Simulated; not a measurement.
A relaxed cell of As₂Se is given with its symmetry left out. The cell was found from a proposed guess, not taken from experiment.

Computed with an electronic-structure code, DFT PBE, scalar-relativistic, plane waves, PAW. Cutoff 420 eV, Γ-centred mesh, Gaussian smearing, no spin polarisation.

```
As Se
1.0
     3.78571    0.00000    0.00000
    -1.89286    3.27852    0.00000
     0.00000    0.00000   17.47344
As Se
6 3
Direct
  0.00000 0.00000 0.64217
  0.66667 0.33333 0.56685
  0.00000 0.00000 0.35783
  0.33333 0.66667 0.43315
  0.66667 0.33333 0.89890
  0.33333 0.66667 0.10110
  0.33333 0.66667 0.81468
  0.66667 0.33333 0.18532
  0.00000 0.00000 0.00000
```

The zero of energy is the elements' standard structures at the same level; no fitted shifts are applied.

(1) What space group does it have?

(2) How far does it lie from the elements in energy?

(3) Is it a metal?

Answers

(1) P-3m1 (No. 164). Conventional cell: a = 3.786 Å, c = 17.473 Å. Around As on its first site lie 3 As at 2.55 Å; around As on its second site lie 3 As at 2.55 Å; As on its third site has 3 Se at 2.63 Å and 3 Se at 2.81 Å; Se on a site of symmetry 3m is surrounded by 3 As at 2.63 Å; 1 more site not described.

(2) −0.06 eV/atom. Whether it is stable depends on the other phases of the system, which aren't compared here.

(3) There is no gap on the 12×12×4 mesh, but valence and conduction bands overlap by only 0.04 eV, so at this level it is a semimetal.

The last run used a 12×12×4 mesh (in the run's order of axes) for its 9-atom cell and Gaussian smearing of 0.01 eV. Weakly bound directions are ill-defined at this level, which has no dispersion term. The zero gap may come from the functional, which often closes small gaps, or the cell may be a true semimetal. The reference forms of As and Se are held partly by dispersion forces, which this level lacks. A later test with randomly moved atoms came back to the same energy, though modes that don't fit the test's cell weren't probed.

Run times: of two of the runs behind this (PBE cell relaxation; inputs of 9 atoms), the shorter took 58 s of wall time and the longer 13 min, on one thread of Intel Xeon at 2.5 GHz (Skylake/Cascade Lake). Launch command: `dft run input.yaml --threads 1 --pin off --max-ram 2560MiB --backend cpu --events-out ev --progress --plain --runs-dir out`. The hosts were shared, and the program was a development build.
